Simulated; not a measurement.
The calculation used an electronic-structure code, DFT PBE, scalar-relativistic, plane waves, PAW. Plane waves to 420 eV, a 6×6×6 mesh through Γ for the 8-atom cell and 0.01 eV Gaussian smearing; no spin polarisation.

Formation energies are uncorrected and count from the elements' standard states at the same level.

Question: Find a candidate trigonal narrow-gap semiconductor that holds Te and 2 more elements, with a gap near 0.2 eV, a formation energy near −0.23 eV/atom and a density near 6.01 g/cm³, in a cell of 8 atoms.

Answer: Sn3GeTe4, space group R3m (No. 160). Around Sn lie 6 Te at 3.10–3.28 Å; Ge is surrounded by 3 Te at 2.86 Å and 3 Te at 3.55 Å; Te on a site of symmetry 3m is surrounded by 3 Sn at 3.10 Å and 3 Sn at 3.28 Å; around Te on a site of symmetry m lie 1 Ge at 2.86 Å, 4 Sn at 3.12–3.27 Å and 1 Ge at 3.55 Å.

```
Sn Ge Te
1.0
     4.47073    2.58118    3.74466
    -4.47073    2.58118    3.74466
     0.00000   -5.16235    3.74466
Sn Ge Te
3 1 4
Cartesian
  0.0000 -2.5791 7.4263
  -2.2335 1.2895 7.4263
  2.2335 1.2895 7.4263
  0.0000 0.0000 10.9118
  0.0000 0.0000 5.7101
  0.0000 -2.6744 2.0065
  -2.3161 1.3372 2.0065
  2.3161 1.3372 2.0065
```

- Volume per atom: 32.41 Å³
- Density: 6.01 g/cm³
- Energy over the elements: −0.228 eV/atom
- Gap on the 6×6×6 mesh of the 8-atom cell: 0.22 eV

It was reached by relaxing an invented guess, and it needn't be the stable form of this composition. Other answers may fit too; this one was computed.

These runs have no spin–orbit coupling, which can matter for Te. Kohn–Sham gaps at this level usually fall short of measured ones. The missing spin–orbit coupling can work the other way here. The reference form of Te is held partly by dispersion forces, which this level lacks. Small gaps are read on the mesh alone, and bands can cross between its points. This cell was reached by moving the atoms of another relaxed cell at random and relaxing again, last within the group found; it had no such test of its own.

Wall times with 8 atoms in the input, where recorded: PBE single point, 2.3 s; PBE cell relaxation (2 runs), 18 to 43 s each. They ran on 4 threads of Intel Xeon 6975P-C (Granite Rapids). Launch command: `dft run input.yaml --threads 4 --pin off --max-ram 8192MiB --backend cpu --events-out ev --progress --plain --runs-dir out`. This isn't a like-for-like benchmark. The hosts were shared, so the times are rough. The program was a development build.
